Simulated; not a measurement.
# SnO2 monolayer (1T): modes against uniaxial strain along a, the zigzag direction, with the width clamped

Aim: how do the optical modes of SnO2 monolayer (1T) shift and split under this strain?

Method: DFT PBE, scalar-relativistic, plane waves, PAW; PAW set soft_1.

**1. Set-up**

The cell holds 3 atoms: 1 Sn and 2 O. Cell: a = 3.320 Å, b = 3.320 Å, c = 28.308 Å, α = 90.0°, β = 90.0°, γ = 120.0°. Vacuum lies along c. The height across the vacuum is the one that the program set for its solve, not the one typed.

**2. A rough relaxation first**

A rough relaxation comes first, because large forces or stress need no tight tolerances yet. The program lengthens the typed cell of 20.0 Å along the normal to 28.3 Å, as its cut-off of the electrostatics needs, and moves no atom.

Contents of input.yaml:

```yaml
crystal:
  lattice:
    - [3.32, 0.0, 0.0]
    - [-1.66, 2.8752, 0.0]
    - [0.0, 0.0, 20.0]
  atoms:
    - { symbol: Sn, position: [0.0, 0.0, 0.5] }
    - { symbol: O, position: [0.333333, 0.666667, 0.55635] }
    - { symbol: O, position: [0.666667, 0.333333, 0.44365] }
  periodic: [true, true, false]
kpoints:
  mp_grid: { grid: [9, 9, 1] }
hamiltonian:
  xc: pbe
  pseudopotentials: { kind: paw, paw: { folder: soft_1 } }
scf:
  occupations: { method: gaussian, width: 0.1 }
output:
  forces: true
  stress: true
  eigenvalues: true
relax:
  adjacent_minimum: "off"
  f_tol: 0.05
  max_steps: 80
  cell: { stress_2d_tol: 0.02 }
```

Run with:

```console
> dft run input.yaml --threads 4 --pin off --max-ram 16384MiB --backend cpu --events-out ev --progress --plain --runs-dir out
```

Numbers of over 12 decimals in the logs are rounded to 6 here.

The log of the run:

```text
[...]
F+E_penalty+E_count = -7158.61406182 eV   max|allowed force component| = 4.226e-4 eV/Å   (the final SCF, on the basis selected at the relaxed cell)
  cell:  # Å, volume = 255.3362 Å³
    - [3.227277, 0.0, 0.0]
    - [-1.613639, 2.794904, 0.0]
    - [0.0, 0.0, 28.308]
  atoms:
    - { symbol: Sn, position: [0, 0, 0.353257] }
    - { symbol: O, position: [0.333333, 0.666667, 0.388984] }
    - { symbol: O, position: [0.666667, 0.333333, 0.317530] }
[key lines of the parts left out:]
SCF converged after 6 iterations
Free energy (F): -7158.614062 eV
Fermi energy:    -7.011800 eV
P = ½ c Tr σ = -0.0014 N/m
```

The job ended after 8.3 s (4 threads of Arm Neoverse V2, shared host; peak memory 0.51 GiB).

Relaxation path:

| step | energy less that of the first step (eV) | largest force component (eV/Å) | volume (Å³) |
| --- | --- | --- | --- |
| 1 | 0.0000 | 1.6935 | 270.22 |
| 2 | -0.2911 | 0.5404 | 265.17 |
| 3 | -0.3466 | 0.0027 | 257.20 |
| 4 | -0.3481 | 0.0080 | 255.34 |
| 5 | -0.3480 | 0.0001 | 255.60 |
| 6* | -0.3450 | 0.0000 | 255.60 |
| 7 | -0.3451 | 0.0004 | 255.34 |
| 8* | -0.3450 | 0.0004 | 255.34 |

Relaxation steps marked * repeat the geometry before them on a plane-wave basis chosen anew for their cell, so energy and pressure can jump there.

Forces are held to the 12 operations that the run works with; a distortion that breaks them can't arise in this run.

| cell as run | before | after | change |
| --- | --- | --- | --- |
| a (Å) | 3.320 | 3.227 | -2.8 % |
| b (Å) | 3.320 | 3.227 | -2.8 % |

The atoms that moved most (Å, along periodic axes as changes of fractional coordinates times the final cell, across vacuum about the mean position):

```csv
atom,dx,dy,dz,length
O3,0.000,0.000,0.116,0.116
O2,0.000,0.000,-0.116,0.116
```

Final coordinates:

```xyz
3
Lattice="3.2273 0.0000 0.0000 -1.6136 2.7949 0.0000 0.0000 0.0000 28.3080" Properties=species:S:1:pos:R:3
Sn    0.0000    0.0000   10.0000
O     0.0000    1.8633   11.0114
O     1.6136    0.9316    8.9886
```

Numbers from this step:

| Property | Result |
| --- | --- |
| gap on the k-mesh | 2.620 eV |
| area per atom | 3.007 Å² |

The relaxation ends with a largest force component of 4.2e-4 eV/Å.

**3. Relaxation**

Harmonic phonons are second derivatives at a point where the forces vanish, and they are wanted at zero stress, so atoms and cell are relaxed first.

Contents of input.yaml:

```yaml
crystal:
  lattice:
    - [3.2272770113, 0.0, 0.0]
    - [-1.6136385057, 2.7949038768, 0.0]
    - [0.0, 0.0, 28.308]
  atoms:
    - { symbol: Sn, position: [0.0, 0.0, 0.3532570298] }
    - { symbol: O, position: [0.3333333333, 0.6666666667, 0.3889838098] }
    - { symbol: O, position: [0.6666666667, 0.3333333333, 0.3175302498] }
  periodic: [true, true, false]
kpoints:
  mp_grid: { grid: [9, 9, 1] }
hamiltonian:
  xc: pbe
  pseudopotentials: { kind: paw, paw: { folder: soft_1 } }
scf:
  occupations: { method: gaussian, width: 0.02 }
output:
  forces: true
  stress: true
  eigenvalues: true
  write_density: true
  write_potential: true
  elf: true
  volumetric_format: npy
relax:
  adjacent_minimum: "off"
  f_tol: 0.005
  max_steps: 80
  cell: { stress_2d_tol: 0.02 }
```

The log of the run:

```text
[...]
Crystal: 3 atoms, lattice volume = 255.336 Å³
Basis set: ecut = 420 eV, 5075 PW (Γ), exchange–correlation on 48×48×384 points (8 copies of the dense FFT grid, shifted against one another)
Bands: 17, of which v1, the nominal top of the filled ones, is band 13 counted from 1 (12 counted from 0)
Symmetry: 12 space group operations
[...]
k-points: 12 of 81
[...]
SCF iter   1: F=—  HF=-7161.563093 eV  |F-HF|=—  |Δ(HF+E_count)|=         —  Δρ=6.24e-2  dr2=1.06e1  ethr=3.10e-3  ⟨swp⟩=13.3  Hψ=1833  notcnv=0
[...]
SCF iter   8: F=-7158.614062 eV  HF=-7158.614062 eV  |F-HF|=5.00e-9  |Δ(HF+E_count)|=   6.48e-8  Δρ=2.31e-6  dr2=8.29e-9  ethr=3.85e-10  ⟨swp⟩=22.7  Hψ=2652  notcnv=0
SCF 1 converged in 8 iterations: F = -7158.614062 eV  dr2 = 8.29e-9
[...]
relax step   1: F+E_penalty+E_count = -7158.61406182 eV  Δ(F+E_penalty+E_count) = +0.000e0 eV  max|allowed force component| = 4.158e-4 eV/Å  Δτ_max = 0.0000 Å  P = -0.001 N/m  Ω = 255.336 Å³  fix = [c, alpha, beta]  reactions: c +0.000 N/m  (8 SCF iters, dr2 threshold 1.00e-7 eV, accepted)
[...]
SCF iter   6: F=-7158.614062 eV  HF=-7158.614062 eV  |F-HF|=1.09e-11  |Δ(HF+E_count)|=  1.91e-11  Δρ=2.21e-8  dr2=1.38e-12  ethr=1.00e-12  ⟨swp⟩=12.2  Hψ=1734  notcnv=0
SCF 2 converged in 6 iterations: F = -7158.614062 eV  dr2 = 1.38e-12
relax step   2: F+E_penalty+E_count = -7158.61406182 eV  Δ(F+E_penalty+E_count) = -1.012e-9 eV  max|allowed force component| = 4.223e-4 eV/Å  Δτ_max = 0.0000 Å  P = -0.001 N/m  Ω = 255.336 Å³  fix = [c, alpha, beta]  reactions: c +0.000 N/m  stress off target by 1.36e-3 N/m on what of the cell is left free  SCF on the basis re-selected at this cell (its energy is not comparable with the rows above)  (6 SCF iters)
basis re-selected at this cell: Δ(F+E_penalty+E_count) = -1.012e-9 eV, ΔP = -0.000 N/m vs the last step (what re-selecting the basis moved, of the pressure what is left beyond the Pulay correction that the steps carried, after the strain that the cell walked since its last selection, with what the two solves' SCF thresholds leave and, on support functions, any second-order correction that the steps lacked; it is no m [...]
SCF converged after 6 iterations
Free energy (F): -7158.614062 eV
[...]
Internal energy: -7158.614062 eV  (E = F + TS)
E sigma→0 (E₀):  -7158.614062 eV
Fermi energy:    -7.015090 eV
[...]
--- Forces (eV/Å), atoms counted from 1 ---
  atom   1  Sn     0.00000000     0.00000000     0.00000000
  atom   2  O     -0.00000000     0.00000000     0.00042225
  atom   3  O      0.00000000    -0.00000000    -0.00042225
  max |Σ_I F_I| component: 9.25e-18 eV/Å
--- 2D stress c σ (N/m, compression-positive) ---
       -0.001361       0.000000       0.000000
        0.000000      -0.001361       0.000000
        0.000000       0.000000       0.000000
  P = ½ c Tr σ = -0.0014 N/m
--- Band table (eV; the first three rows and the last of 12) ---
  k-point 0: bands = [... 9 lower, -9.4739, -9.0372, -9.0372, -8.8768, -5.7053, -2.5570, -0.2211, -0.2086]
  k-point 1: bands = [... 9 lower, -9.7819, -9.3346, -8.9013, -8.6206, -5.1253, -2.1376, -0.0420, 0.0377]
  k-point 2: bands = [... 9 lower, -10.3243, -9.5471, -8.7747, -8.4941, -4.0110, -1.3569, 0.3685, 0.7739]
  k-point 11: bands = [... 9 lower, -11.8020, -10.8394, -8.4613, -8.4613, -2.0804, 1.4935, 1.9906, 1.9906]
--- Relaxed structure (1 steps of the walk, 1 accepted, 1 SCFs on fresh bases) ---
[...]
cell:  # Å, volume = 255.3362 Å³
    - [3.227277, 2.8867585863781498e-11, 0.0]
    - [-1.613639, 2.794904, 0.0]
    - [0.0, 0.0, 28.308]
  atoms:
    - { symbol: Sn, position: [0.0, 0.0, 0.353257] }
    - { symbol: O, position: [0.333333, 0.666667, 0.388984] }
    - { symbol: O, position: [0.666667, 0.333333, 0.317530] }
```

Wall time 2.6 s (4 threads); peak memory 0.51 GiB; 8.9 s of CPU time.

Little changed from the start: no atom moved by 0.005 Å and no cell edge by 0.1 %.

Valence density in the ac plane at fractional y = 0.000, with atoms of Sn within 0.2 Å of it. It is the smooth field of the valence electrons, not physical close to the nuclei.

Values in units of 1e0 e/Å³, 24 rows by 14 columns, each cell a mean:
```
0.0 0.0 0.0 0.0 0.0 0.0 0.0 0.0 0.0 0.0 0.0 0.0 0.0 0.0
0.0 0.0 0.0 0.0 0.0 0.0 0.0 0.0 0.0 0.0 0.0 0.0 0.0 0.0
0.0 0.0 0.0 0.0 0.0 0.0 0.0 0.0 0.0 0.0 0.0 0.0 0.0 0.0
0.0 0.0 0.0 0.0 0.0 0.0 0.0 0.0 0.0 0.0 0.0 0.0 0.0 0.0
0.0 0.0 0.0 0.0 0.0 0.0 0.0 0.0 0.0 0.0 0.0 0.0 0.0 0.0
0.0 0.0 0.0 0.0 0.0 0.0 0.0 0.0 0.0 0.0 0.0 0.0 0.0 0.0
0.0 0.0 0.0 0.0 0.0 0.0 0.0 0.0 0.0 0.0 0.0 0.0 0.0 0.0
0.0 0.0 0.0 0.0 0.0 0.0 0.0 0.0 0.0 0.0 0.0 0.0 0.0 0.0
0.0 0.0 0.0 0.0 0.0 0.0 0.0 0.0 0.0 0.0 0.0 0.0 0.0 0.0
0.0 0.0 0.0 0.0 0.0 0.0 0.0 0.0 0.0 0.0 0.0 0.0 0.0 0.0
0.0 0.0 0.0 0.0 0.0 0.0 0.0 0.0 0.0 0.0 0.0 0.0 0.0 0.0
0.0 0.0 0.0 0.0 0.0 0.0 0.0 0.0 0.0 0.0 0.0 0.0 0.0 0.0
0.0 0.0 0.0 0.0 0.0 0.0 0.0 0.0 0.0 0.0 0.0 0.0 0.0 0.0
0.0 0.0 0.0 0.0 0.0 0.0 0.0 0.0 0.0 0.0 0.0 0.0 0.0 0.0
0.9 0.7 0.5 0.3 0.2 0.3 0.3 0.3 0.3 0.2 0.2 0.3 0.5 0.8
8.9 7.2 4.2 1.6 0.5 0.3 0.3 0.3 0.3 0.3 0.6 1.9 4.6 7.6
0.4 0.4 0.2 0.2 0.2 0.2 0.3 0.3 0.3 0.2 0.2 0.2 0.3 0.4
0.0 0.0 0.0 0.0 0.0 0.0 0.0 0.0 0.0 0.0 0.0 0.0 0.0 0.0
0.0 0.0 0.0 0.0 0.0 0.0 0.0 0.0 0.0 0.0 0.0 0.0 0.0 0.0
0.0 0.0 0.0 0.0 0.0 0.0 0.0 0.0 0.0 0.0 0.0 0.0 0.0 0.0
0.0 0.0 0.0 0.0 0.0 0.0 0.0 0.0 0.0 0.0 0.0 0.0 0.0 0.0
0.0 0.0 0.0 0.0 0.0 0.0 0.0 0.0 0.0 0.0 0.0 0.0 0.0 0.0
0.0 0.0 0.0 0.0 0.0 0.0 0.0 0.0 0.0 0.0 0.0 0.0 0.0 0.0
0.0 0.0 0.0 0.0 0.0 0.0 0.0 0.0 0.0 0.0 0.0 0.0 0.0 0.0
```
Columns run along a (3.2 Å), rows up along c (28.3 Å). Atoms in or near the plane, at fractional coordinates: Sn at (0.00, 0.35).

Electrostatic potential energy in the ac plane at fractional y = 0.000, with atoms of Sn within 0.2 Å of it. With pseudopotentials it is smooth inside the atoms' cores, unlike the true potential.

Ten even steps from '_' (-19 eV) to '@' (0 eV), each cell a mean:
```
@@@@@@@@@@@@@@@@@@@@@@@@@@@@@@@@@@
@@@@@@@@@@@@@@@@@@@@@@@@@@@@@@@@@@
@@@@@@@@@@@@@@@@@@@@@@@@@@@@@@@@@@
@@@@@@@@@@@@@@@@@@@@@@@@@@@@@@@@@@
@@@@@@@@@@@@@@@@@@@@@@@@@@@@@@@@@@
@@@@@@@@@@@@@@@@@@@@@@@@@@@@@@@@@@
@@@@@@@@@@@@@@@@@@@@@@@@@@@@@@@@@@
@@@@@@@@@@@@@@@@@@@@@@@@@@@@@@@@@@
@@@@@@@@@@@@@@@@@@@@@@@@@@@@@@@@@@
@@@@@@@@@@@@@@@@@@@@@@@@@@@@@@@@@@
@@@@@@@@@@@@@@@@@@@@@@@@@@@@@@@@@@
@@@@@@@@@@@@@@@@@@@@@@@@@@@@@@@@@@
@@@@@@@@@@@@@@@@@@@@@@@@@@@@@@@@@@
@@@@@@@@@@@@@@@@@@@@@@@@@@@@@@@@@@
------==++**############**++==----
##**::______--++****++--______::**
======++**####%%%%%%%%####**++====
@@@@@@@@@@@@@@@@@@@@@@@@@@@@@@@@@@
@@@@@@@@@@@@@@@@@@@@@@@@@@@@@@@@@@
@@@@@@@@@@@@@@@@@@@@@@@@@@@@@@@@@@
@@@@@@@@@@@@@@@@@@@@@@@@@@@@@@@@@@
@@@@@@@@@@@@@@@@@@@@@@@@@@@@@@@@@@
@@@@@@@@@@@@@@@@@@@@@@@@@@@@@@@@@@
@@@@@@@@@@@@@@@@@@@@@@@@@@@@@@@@@@
```
Columns run along a (3.2 Å; values clipped at the 3rd and 97th percentile), rows up along c (28.3 Å). Atoms in or near the plane, at fractional coordinates: Sn at (0.00, 0.35).

ELF in the ac plane at fractional y = 0.000, with atoms of Sn within 0.2 Å of it. It is the smooth field of the valence electrons, not physical close to the nuclei.

Ten even steps from '_' (0.00) to '@' (0.53), each cell a mean:
```
__________________________________
__________________________________
__________________________________
__________________________________
__________________________________
__________________________________
__________________________________
__________________________________
__________________________________
__________________________________
__________________________________
__________________________________
__________________________________
__________..::--------::..________
::::::::--++##@@@@@@@@##++--::::::
______::--------------------::____
::::::::--++##@@@@@@@@##++--::::::
__________....::::::::....________
__________________________________
__________________________________
__________________________________
__________________________________
__________________________________
__________________________________
```
Columns run along a (3.2 Å), rows up along c (28.3 Å). Atoms in or near the plane, at fractional coordinates: Sn at (0.00, 0.35).

(Part 1 of 3 ends here.)

[Logs are printed without paths, hosts, clocks, repeated set-up lines and the standing remarks that a program may print on its own settings, such as how far it seeks lower states.]

[Hosts, paths, dates, database ids (printed as entryN), source tags and the programs' standing remarks are cut or masked in the printed files.]
